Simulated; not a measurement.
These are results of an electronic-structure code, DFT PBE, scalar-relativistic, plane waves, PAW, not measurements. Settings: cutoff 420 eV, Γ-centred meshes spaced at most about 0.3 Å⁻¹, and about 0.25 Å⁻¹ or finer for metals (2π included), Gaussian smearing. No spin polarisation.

Temperature and zero-point effects are left out.

Two forms of Sc2GaAs3 were relaxed alike.

A.

```
Sc Ga As
1.0
    -1.91073    1.91073    8.53076
     1.91073   -1.91073    8.53076
     1.91073    1.91073   -8.53076
Sc Ga As
2 1 3
Direct
  0.66856 0.66856 0.00000
  0.33144 0.33144 0.00000
  0.00000 0.00000 0.00000
  0.83189 0.83189 0.00000
  0.16811 0.16811 0.00000
  0.50000 0.50000 0.00000
```

B.

```
Sc Ga As
1.0
    -1.93374    2.73106    5.89033
     1.93374   -2.73106    5.89033
     1.93374    2.73106   -5.89033
Sc Ga As
2 1 3
Direct
  0.66704 0.66704 0.00000
  0.33296 0.33296 0.00000
  0.00000 0.00000 0.00000
  0.16422 0.66422 0.50000
  0.83578 0.33578 0.50000
  0.50000 0.00000 0.50000
```

Question: Which placement of the atoms is lower in energy, and by how much?

Answer: A is lower, by 62 meV/atom. The two share one framework of sites and differ in which element sits where. A has Sc and Ga ordered on rock salt sites, space group I4/mmm (No. 139), 20.8 Å³/atom and no gap on its mesh; B has Sc and Ga ordered on rock salt sites, space group Immm (No. 71), 20.7 Å³/atom and no gap. Counting As atoms around Ga and Sc (those within 1.25 times the shortest such distance or 1.15 times the sum of covalent radii, 1.27 where that leaves under three), A and B both have Sc 6, Ga 6. In A, Sc has 6 As at 2.70–2.88 Å; Ga is surrounded by 4 As at 2.70 Å and 2 As at 2.87 Å; around As on a site of symmetry 4mm lie 5 Sc at 2.70–2.79 Å and 1 Ga at 2.87 Å; 1 more site not described. In B, Sc is surrounded by 6 As at 2.73–2.77 Å; around Ga lie 6 As at 2.73–2.74 Å; As on a site of symmetry mm2 has 4 Sc at 2.73–2.77 Å and 2 Ga at 2.74 Å; 1 more site not described. Both come from invented guesses.

Cells relaxed within their symmetry can be saddle points.
